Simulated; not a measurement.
Method: DFT PBE, scalar-relativistic, plane waves, PAW. Settings: cutoff 420 eV, Γ-centred meshes spaced at most about 0.3 Å⁻¹, and about 0.25 Å⁻¹ or finer for metals (2π included), Gaussian smearing. No spin polarisation.

These are static total energies at zero pressure.

Task: Order these relaxed structures of Ge5Pt by energy, lowest first, with the energy over the lowest of them.
A. Space group R-3m (No. 166), trigonal, a = 4.658 Å, c = 18.973 Å. Ge on a site of symmetry 3m is surrounded by 1 Ge at 2.64 Å, 3 Pt at 2.74 Å, 3 Ge at 2.88 Å and 3 Ge at 3.36 Å; Ge on a second site of symmetry 3m has 1 Pt at 2.54 Å, 3 Ge at 2.76 Å, 3 Ge at 2.97 Å and 3 Ge at 3.36 Å; around Ge on a site of symmetry -3m lie 8 Ge at 2.64–2.76 Å; around Pt lie 2 Ge at 2.54 Å and 6 Ge at 2.74 Å.
B. Space group P-6m2 (No. 187), hexagonal, a = 3.399 Å, c = 11.709 Å. Around Ge on a site of symmetry 3m lie 3 Ge at 2.77 Å and 3 Ge at 2.96 Å; Ge on a site of symmetry -6m2 is surrounded by 6 Ge at 2.77 Å and 6 Ge at 3.40 Å; Ge on a second site of symmetry 3m has 3 Pt at 2.58 Å, 3 Ge at 2.96 Å and 7 Ge at 3.36–3.40 Å; Pt has 6 Ge at 2.58 Å.
C. Space group P4/mmm (No. 123), tetragonal, a = 5.092 Å, c = 5.219 Å. Ge on a site of symmetry mmm has 2 Ge at 2.61 Å; around Ge on a second site of symmetry mmm lie 2 Pt at 2.55 Å and 4 Ge at 2.55–2.61 Å; around Ge on a site of symmetry 4/mmm lie 4 Ge at 2.55 Å; Pt has 4 Ge at 2.55 Å.

Result: A (0 meV/atom), B (155 meV/atom), C (495 meV/atom). Counting Ge atoms around Pt (those within 1.25 times the shortest such distance or 1.15 times the sum of covalent radii, 1.27 where that leaves under three): A has Pt 8; B has Pt 6; C has Pt 4. C holds Ge–Ge bonds in all directions (shortest 2.55 Å) (bonds between like non-metal atoms; other contacts aren't counted). All come from invented guesses. The lowest form computed isn't among them: it has space group P-3m1 (No. 164), 22.0 Å³/atom and lies 107 meV/atom below the best shown.

These runs have no spin–orbit coupling, which can matter for Pt. Cells relaxed within their symmetry can be saddle points. Some candidate types were left out of the draw beforehand, so a known form may be missing.
